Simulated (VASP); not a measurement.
# C₅₂N: relaxation of the atoms

C₅₂N, defect, 53 atoms in the cell. PBE; PAW potentials N, C (PBE set).

## Input

INCAR:
```
GGA = PE
PREC = Normal
ENCUT = 450
EDIFF = 1E-6
ISMEAR = 0
SIGMA = 0.02
LREAL = Auto
LASPH = T
ALGO = Normal
NELM = 100
IBRION = 2
NSW = 80
EDIFFG = -0.02
ISIF = 2
NCORE = 2
LWAVE = F
LCHARG = F
ISPIN = 2
MAGMOM = 0.29 0 0.29 0 0 0 0.29 0 0 0 0 0 0 0 0 0 0 0 0.29 0 0 0 0 0 0 0 0 0.29 0 0.29 0 0 0 0 0 0.29 0 0 0 0 0 0 0 0 0 0 0 0 0 0 0 0 0
LORBIT = 11
NUPDOWN = 2
NELECT = 214.0
```

KPOINTS:
```
k-points
0
Gamma
  1 1 1
```

POSCAR:
```
C52N
1.0
    0.0000000000      5.3501100000      5.3501100000
    5.3501100000      0.0000000000      5.3501100000
    5.3501100000      5.3501100000      0.0000000000
N C
1 52
Direct
    0.2510730000      0.2525180000      0.2481870000
    0.2500000000      0.2500000000      0.5833330000
    0.2470260000      0.2490280000      0.9249510000
    0.2500000000      0.5833330000      0.2500000000
    0.2500000000      0.5833330000      0.5833330000
    0.2500000000      0.5833330000      0.9166670000
    0.2514080000      0.9145380000      0.2544370000
    0.2500000000      0.9166670000      0.5833330000
    0.2500000000      0.9166670000      0.9166670000
    0.5833330000      0.2500000000      0.2500000000
    0.5833330000      0.2500000000      0.5833330000
    0.5833330000      0.2500000000      0.9166670000
    0.5833330000      0.5833330000      0.2500000000
    0.5833330000      0.5833330000      0.5833330000
    0.5833330000      0.5833330000      0.9166670000
    0.5833330000      0.9166670000      0.2500000000
    0.5833330000      0.9166670000      0.5833330000
    0.5833330000      0.9166670000      0.9166670000
    0.9225920000      0.2464850000      0.2462900000
    0.9166670000      0.2500000000      0.5833330000
    0.9166670000      0.2500000000      0.9166670000
    0.9166670000      0.5833330000      0.2500000000
    0.9166670000      0.5833330000      0.5833330000
    0.9166670000      0.5833330000      0.9166670000
    0.9166670000      0.9166670000      0.2500000000
    0.9166670000      0.9166670000      0.5833330000
    0.9166670000      0.9166670000      0.9166670000
    0.1736460000      0.1629460000      0.4965560000
    0.1666670000      0.1666670000      0.8333330000
    0.1706730000      0.4935670000      0.1714880000
    0.1666670000      0.5000000000      0.5000000000
    0.1666670000      0.5000000000      0.8333330000
    0.1666670000      0.8333330000      0.1666670000
    0.1666670000      0.8333330000      0.5000000000
    0.1666670000      0.8333330000      0.8333330000
    0.5057610000      0.1576440000      0.1630720000
    0.5000000000      0.1666670000      0.5000000000
    0.5000000000      0.1666670000      0.8333330000
    0.5000000000      0.5000000000      0.1666670000
    0.5000000000      0.5000000000      0.5000000000
    0.5000000000      0.5000000000      0.8333330000
    0.5000000000      0.8333330000      0.1666670000
    0.5000000000      0.8333330000      0.5000000000
    0.5000000000      0.8333330000      0.8333330000
    0.8333330000      0.1666670000      0.1666670000
    0.8333330000      0.1666670000      0.5000000000
    0.8333330000      0.1666670000      0.8333330000
    0.8333330000      0.5000000000      0.1666670000
    0.8333330000      0.5000000000      0.5000000000
    0.8333330000      0.5000000000      0.8333330000
    0.8333330000      0.8333330000      0.1666670000
    0.8333330000      0.8333330000      0.5000000000
    0.8333330000      0.8333330000      0.8333330000
```

Commands:
```
cat potpaw_PBE.64/N/POTCAR potpaw_PBE.64/C/POTCAR > POTCAR
mpirun -np 4 vasp_gam > vasp.out
```

## Result

- Ionic steps: 15
- SCF steps in all: 110

Ionic steps:

| Step | Energy (eV) | Largest force (eV/A) | SCF steps |
|---|---|---|---|
| 1 | -448.65434 | 4.6120 | 16 |
| 2 | -448.69323 | 5.8126 | 10 |
| 3 | -449.99649 | 1.7323 | 10 |
| 4 | -450.13273 | 1.4967 | 10 |
| 5 | -450.32471 | 0.4554 | 8 |
| 6 | -450.33217 | 0.5397 | 8 |
| 7 | -450.36339 | 0.1674 | 8 |
| 8 | -450.36634 | 0.1673 | 8 |
| 9 | -450.36913 | 0.0755 | 6 |
| 10 | -450.37006 | 0.0573 | 6 |
| 11 | -450.37012 | 0.0524 | 4 |
| 12 | -450.37063 | 0.0364 | 5 |
| 13 | -450.37065 | 0.0398 | 3 |
| 14 | -450.37085 | 0.0222 | 5 |
| 15 | -450.37085 | 0.0165 | 3 |

VASP 6.6.1 took 157 s on 4 cores (AMD EPYC 7R13 (Zen 3)), a shared host.
